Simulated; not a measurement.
Relaxing CuSe in the wurtzite type

First guess:

```xyz
4
Lattice="3.9466 0.0000 0.0000 -1.9733 3.4179 0.0000 0.0000 0.0000 6.4330" Properties=species:S:1:pos:R:3 pbc="T T T"
Cu    0.0000    2.2786    0.0000
Cu    1.9733    1.1393    3.2165
Se    0.0000    2.2786    2.4188
Se    1.9733    1.1393    5.6353
```

Computed with an electronic-structure code, DFT, PBE, PAW with the program's default frozen-core files, scalar-relativistic.

Cell and atoms relax within the symmetry of the start on a 10×10×5 k mesh with 0.08 eV Fermi–Dirac smearing.

The start is built from a prototype, known or not as a phase of this compound; the cutoff is 420 eV.

What is the pressure of the first guess?

-2.19 GPa.

What does it relax to?

a = 3.813 Å, b = 3.813 Å, c = 6.603 Å, α = 90.00°, β = 90.00°, γ = 120.00° (conventional cell), 20.78 Å³ per atom:
```xyz
4
Lattice="3.8127 0.0000 0.0000 -1.9064 3.3019 0.0000 0.0000 0.0000 6.6028" Properties=species:S:1:pos:R:3 pbc="T T T"
Cu    0.0000    2.2013    0.0529
Cu    1.9064    1.1006    3.3543
Se    0.0000    2.2013    2.4298
Se    1.9064    1.1006    5.7312
```

How much energy does the relaxation release?

14 meV/atom.

The run behind this (4 atoms in its input) took 72 s (wall time) on one thread of Arm Neoverse V2, with a peak memory of 0.4 GiB. Command: `dft run input.yaml --threads 1 --pin off --max-ram 3072MiB --backend cpu --events-out ev --progress --plain --runs-dir out`. The host was shared with other jobs. The program was a development build.
